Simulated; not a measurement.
# Stability of a relaxed cell of RbBr

Atoms and cell were relaxed at zero pressure (-14.4 % in volume from the start). The relaxed cell:

```
Rb Br
1.0
     4.13025    0.00000    0.00000
     0.00000    4.13025    0.00000
     0.00000    0.00000    4.13025
Rb Br
1 1
Cartesian
  0.0000 0.0000 0.0000
  2.0651 2.0651 2.0651
```

Space group Pm-3m (No. 221); conventional cell a = 4.130 Å, b = 4.130 Å, c = 4.130 Å, α = 90.00°, β = 90.00°, γ = 90.00°.

Method: r2SCAN, PAW datasets, plane waves to 500 eV, 6×6×6 Γ-centred mesh, fermi-dirac occupations of width 0.100 eV. Spin: none; no U, no spin-orbit coupling.

Problem. What is its formation energy?

Solution. -1.966 eV an atom at 0 K against the elements' lowest computed crystals and the free molecules of gases, with no empirical correction.

Problem. Does it lie on the convex hull?

Solution. Among the phases that we computed and relaxed alike, the lowest mixture with other formulas is 33 % Rb + 67 % RbBr3 (shares of atoms). The cell lies 1498 meV an atom below it, so this formula doesn't split. Another structure of the same formula lies 22 meV an atom lower, so this cell is a metastable form.

The start was: a known structure type with other elements put in, at an estimated volume. An invented cell need not be a known compound.

Caveats: differences under 20 meV an atom lie within the error of meshes and cutoff; the relaxation keeps the start's symmetry, so a distorted cell may lie lower.

The run behind this (2 atoms in its input) needed 16 s of wall time on 2 threads of Arm Neoverse V1. Launch command: `dft run input.yaml --threads 2 --pin off --max-ram 3584MiB --backend cpu --events-out ev --progress --plain --runs-dir out`. The host was shared, so the time is rough. The program was a development build.
